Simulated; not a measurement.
## What DFT gives for CrHg2Rh

```yaml
crystal:
  lattice:
    - [4.77269, 0.00417, -0.01360]
    - [0.00417, 4.79333, 0.00701]
    - [-0.00896, 0.00462, 3.15293]
  atoms:
    - { symbol: Rh, position: [0.02454, 0.02582, 0.96537] }
    - { symbol: Hg, position: [0.98728, 0.48147, 0.49183] }
    - { symbol: Hg, position: [0.49379, 0.03345, 0.53399] }
    - { symbol: Cr, position: [0.50526, 0.48163, 0.99821] }
```

Level: PBE, spin-orbit coupling; 420 eV; 4×4×6 (shifted by 0.5, 0.5, 0 steps) mesh; fermi-dirac occupations (width 0.1 eV); the program, fixed geometry.

Magnetic state (reached from a saved solution, and it need not be the lowest): Cr4 along (0.08, -0.92, -0.39).

- Stress: The pressure is 3.4 GPa (compression positive), so with the atoms held at these fractions the cell would first expand; the forces are large, so a full relaxation may end otherwise. The principal stresses 1.1, 2.4, 6.8 GPa differ, so its shape would change too.
- Formation energy: 0.41 eV an atom against the elements' usual phases (free molecules for gases, crystals otherwise, with no correction for O₂ or N₂), so at this geometry it isn't bound against them. Relaxing would lower it.
- Electronic structure: It is a metal, with about 2.6 states/eV a cell as the mean within 0.25 eV of the Fermi level, mostly Rh d (37 %) and Cr d (31 %).
- Moments: Cr4 3.81 μB of spin moment in Bader basins; net size 4.22 μB a cell.
- Forces: The largest is on Hg3: 2.10 eV/Å, components (0.91, -1.66, -0.90). It makes 153° with the line to a nearest neighbour, Cr4 at 2.60 Å, pointing away from it.
- Charges: Bader charges in e: Cr +0.78, Hg -0.33, Rh -0.12. In the mean Cr gives up most and Hg takes most.

Origin: a cell with a point defect, so it need not be a known compound. Caveats: the k mesh is coarse if the cell is a metal; atoms or cell far from equilibrium; the SCF threshold is loose for a stress.

Cost: the run behind this (4 atoms in its input) took 2.9 min of wall time on 2 threads (processor not recorded). The program was a development build.
